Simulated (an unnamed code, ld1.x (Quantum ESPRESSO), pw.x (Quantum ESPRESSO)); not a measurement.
niobium (Nb): does the TM potential hold in the solid?

| Item | Value |
| --- | --- |
| Element | niobium |
| Generator | ld1.x (Quantum ESPRESSO) 7.5 |
| Type | norm-conserving Troullier–Martins (Kleinman–Bylander form) |
| Functional | LDA (PW92) |
| Relativity | scalar-relativistic |
| Frozen core | [Kr] |
| Valence charge | 5 |
| Reference configuration | 4d4 5s1 5p0 |
| Partial waves | 5p (bound, empty): rc 3.50 bohr; 4d (bound): rc 2.70 bohr; 5s (bound): rc 3.25 bohr |
| Local potential | the s channel |
| Core correction | a·sin(br)/r model core inside 2.65 bohr |

Crystal test: sc Nb in pw.x 7.5, no spin, 12³ k-points, Fermi–Dirac smearing 0.01 Ry, cutoffs 50/200 Ry. The reference is all-electron LAPW (unnamed code) with the same functional, mesh and smearing; V0 and B0 come from Birch–Murnaghan fits to the pressures at five volumes. Errors are pseudo minus all-electron; Δ is the rms difference of the E(V) curves that follow from these fits, minima aligned, over ±6 % about the mean V0. Mesh and smearing are coarse, so the numbers serve the comparison and aren't converged zero-temperature values; the lattice is a test structure that the element need not adopt.

```
V (Å³/atom)  P all-electron (GPa)  P pseudo (GPa)
     17.827                 10.33           16.99
     18.296                  5.63           11.89
     18.765                  1.48            7.36
     19.234                 -2.19            3.32
     19.703                 -5.44           -0.27
```

All-electron: a0 = 2.666 Å (V0 = 18.95 Å³/atom), B0 = 150.3 GPa.

Pseudopotential: mean pressure error (GPa): +5.90; a0 (Å): 2.699; a0 error (%): +1.25; B0 error (%): -4.5; Δ (meV/atom): 23.0. The largest radius (3.50 bohr) exceeds half the bond length (2.51 bohr), so the spheres overlap, which is one possible source of error among others. This is a poor potential for the solid.

Problem. At the middle volume, how do free energy and pressure move when the wave cutoff is lowered (ecutrho kept at four times it)?

Solution.

| cutoff (Ry) | shift of F (meV/atom) | shift of P (GPa) |
| --- | --- | --- |
| 22 | +304.0 | -15.78 |
| 30 | +5.1 | -0.39 |
| 40 | +1.6 | -0.00 |

The run at the middle volume (84 k-points, 7 iterations) took about 5.1 s on one core of a shared host (Neoverse-V1, 32 threads, 126 GiB, load 13).
